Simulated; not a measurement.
**Which functional gives which lattice for LuSe?**

Starting cell:

```
CELL_PARAMETERS angstrom
0.00000 2.78800 2.78800
2.78800 0.00000 2.78800
2.78800 2.78800 0.00000
ATOMIC_POSITIONS crystal
Lu 0.50000 0.50000 0.50000
Se 0.00000 0.00000 0.00000
```

Plane waves and PAW, scalar-relativistic (no spin–orbit coupling), 8×8×8 k-mesh. No spin polarisation. In the setting of the table the starting cell (space group Fm-3m) has 3.943 × 3.943 × 3.943 Å, angles 60.0 / 60.0 / 60.0°. Each functional was followed to zero pressure by scaling the cell, shape and atoms held, then fitted over four more volumes within ±4 % of it.

**Question.** What cell, stiffness and gap does each give?

**Answer.** 
```tsv
functional	V0 (Å³/atom)	cell	B0 (GPa)	B′ from the pressures	gap on the mesh	cutoff (eV)
PBE + D4	21.79	3.950 × 3.950 × 3.950 Å, angles 60.0 / 60.0 / 60.0°	90	4.9	zero (metallic on this mesh)	420
revPBE	22.94	4.017 × 4.017 × 4.017 Å, angles 60.0 / 60.0 / 60.0°	77	–	zero (metallic on this mesh)	420
PBEsol	21.42	3.927 × 3.927 × 3.927 Å, angles 60.0 / 60.0 / 60.0°	94	4.4	zero (metallic on this mesh)	420
r2SCAN + D4	21.86	3.955 × 3.955 × 3.955 Å, angles 60.0 / 60.0 / 60.0°	94	4.3	zero (metallic on this mesh)	500
revPBE + D3(BJ)	21.32	3.922 × 3.922 × 3.922 Å, angles 60.0 / 60.0 / 60.0°	93	4.3	zero (metallic on this mesh)	420
```

The volumes span 7.6 %, from revPBE + D3(BJ) to revPBE. The stiffness doesn't follow the volume steadily: stiffest PBEsol (94 GPa at 21.42 Å³/atom) and r2SCAN + D4 (94 GPa at 21.86 Å³/atom), softest revPBE (77 GPa at 22.94 Å³/atom), yet r2SCAN + D4 is stiffer than PBE + D4 in a larger cell (94 against 90 GPa). B′ is left blank where a third-order fit to these five points leaves it in doubt. Adding D3(BJ) to revPBE pulls the cell in by 7.0 %.

Caveats: the cell was built on a prototype listed for this compound, which may not be its ambient form.

Points behind the fit for r2SCAN + D4:

| V (Å³/atom) | E − Emin (meV/atom) | P (GPa) |
| --- | --- | --- |
| 20.990 | 11.08 | 4.21 |
| 21.427 | 2.67 | 1.99 |
| 21.865 | 0.00 | 0.00 |
| 22.302 | 2.49 | -1.79 |
| 22.739 | 9.62 | -3.40 |

The spread in volume mainly reflects how each functional balances exchange repulsion against attraction at intermediate range. revPBE favours strongly inhomogeneous densities, which weakens cohesion and leaves the largest, softest lattice. D3(BJ) offsets this, raising the bulk modulus from 77 to 93 GPa. That sensitivity doesn't make LuSe a van der Waals solid: its cohesion is chiefly ionic and polar-covalent, and the correction probably compensates in part for revPBE's underbinding. PBEsol reaches a similarly compact lattice without a dispersion term, through exchange better suited to slowly varying densities.

The metallic result fits trivalent Lu with a filled 4f shell: selenium takes two of the three valence electrons, and the third enters a conduction band of mainly Lu 5d character. With an odd number of electrons per primitive cell and spin-degenerate bands, however, a gap is excluded from the outset, so the functionals' agreement isn't independent evidence of metallicity. Nor does the spread in volumes rank their accuracy, which would need a measured lattice corrected for thermal and zero-point expansion.

Run times: 30 of the runs behind this (inputs of 2 atoms) needed 0.91 to 2.1 s of wall time each (median 1.1 s), on 4 threads of Arm Neoverse V1. For example: revPBE single point (6 runs), 1 to 1.2 s each; PBEsol single point (6 runs), 1 to 1.2 s each. Launch command: `dft run input.yaml --threads 4 --pin off --max-ram 6144MiB --backend cpu --events-out ev --progress --plain --runs-dir out`. This isn't a like-for-like benchmark. The hosts were shared with other jobs. The program was a development build.
